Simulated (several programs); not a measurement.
# What each method gives for BaSrO2 (ordering on rocksalt)

BaSrO2, ordered on the rocksalt lattice (P4/mmm) with 4 atoms a cell, relaxed with r2SCAN in the unnamed code, was computed with several methods. Space group P4/mmm (No. 123), tetragonal; conventional cell a = 3.800 Å, c = 5.368 Å, 19.38 Å³ an atom. Around Sr lie 6 O at 2.68–2.69 Å; around O lie 2 Sr at 2.68 Å and 4 Ba at 2.69 Å; around Ba lie 6 O at 2.68–2.69 Å; around O lie 2 Ba at 2.68 Å and 4 Sr at 2.69 Å. The calculation is spin-unpolarised, and the structure need not be a phase that has been made.

```cif
data_structure
_symmetry_space_group_name_H-M 'P4/mmm'
_symmetry_Int_Tables_number 123
_cell_length_a 3.7996
_cell_length_b 3.7996
_cell_length_c 5.3685
_cell_angle_alpha 90.000
_cell_angle_beta 90.000
_cell_angle_gamma 90.000
_cell_volume 77.50
loop_
_atom_site_label
_atom_site_type_symbol
_atom_site_symmetry_multiplicity
_atom_site_Wyckoff_symbol
_atom_site_fract_x
_atom_site_fract_y
_atom_site_fract_z
_atom_site_occupancy
Sr1 Sr 1 a 0.00000 0.00000 0.00000 1
O1 O 1 b 0.00000 0.00000 0.50000 1
Ba1 Ba 1 d 0.50000 0.50000 0.50000 1
O2 O 1 c 0.50000 0.50000 0.00000 1
```

Gaps and times are for a single point on this cell; volume and bulk modulus come from each method's own relaxation or energy curve at fixed shape, which is too stiff where a cell has free coordinates or axes. Times are rough, from shared hosts (Arm Neoverse V1; Arm Neoverse V2). A dagger marks a closed or tiny gap in a crystal that DFT finds insulating: a failure of the method or a wrong SCF state. A double dagger marks a value from a curve with shape and coordinates held. PM6 (MOPAC), PM7 (MOPAC), GFN2-xTB (tblite) treat a cluster of cells at its zone centre, which samples few k points: where these miss a band edge, the gap comes out too large for that reason alone. Gaps from k meshes are read at a limited set of points (mesh, symmetry points, PBE's band edges), so each method's own least gap may be somewhat smaller. xTB and the PM methods were fitted mostly to molecules, and can miss a solid's gap by electronvolts. Minimal bases can be far off for gaps. Times of the plane-wave ladder aren't listed, since it ran on unlike processors and cards. G0W0 is at finite bands, cutoff and mesh. d marks a direct gap, i an indirect one (no mark: not told apart), a dash a value that wasn't computed or didn't pass its checks.

```
                              method              kind       gap (eV)  own volume (Å³/atom)  bulk modulus (GPa)  atoms computed  processor time
light PBE (260 eV and a coarse mesh)  light plane-wave         2.20 i                     –                   –               4           1.3 s
                         PM7 (MOPAC)    semi-empirical           1.28                     –                   –         cluster               –
                                 PBE         semilocal         2.24 i                 19.72                 75‡               4               –
                         PM6 (MOPAC)    semi-empirical           3.27                     –                   –         cluster               –
                      PBE/SZV (CP2K)       small basis  overlap 0.19†                     –                   –               4               –
                   GFN2-xTB (tblite)     tight binding          0.00†                     –                   –         cluster               –
                              r2SCAN         semilocal         2.62 i                 19.38                 83‡               4               –
                     PBE/DZVP (CP2K)       small basis         2.33 i                20.19‡                 74‡               4               –
                             PBE+SOC         semilocal         2.13 i                     –                   –               4               –
                               HSE06            hybrid         3.59 i                     –                   –               4               –
                                PBE0            hybrid         4.32 i                     –                   –               4               –
              PBE/single zeta (GPAW)       small basis         1.93 i                     –                   –               4               –
  G0W0@PBE (120 eV screening cutoff)         many-body           3.44                     –                   –               4               –
```

Against HSE06 (3.59 eV) and with closed or daggered gaps left aside, the nearest gap at the points sampled is that of G0W0@PBE (120 eV screening cutoff) (-0.15 eV) and the farthest that of PM7 (MOPAC) (-2.31 eV). HSE06 is only a yardstick of convenience, and nearness to it can be luck.

Volumes against r2SCAN's: PBE +1.8 %.

Runs without a result: GFN1-xTB (tblite) (single point), GLLB-SC (GPAW) (single point).

Only the rows marked +SOC include spin-orbit coupling.
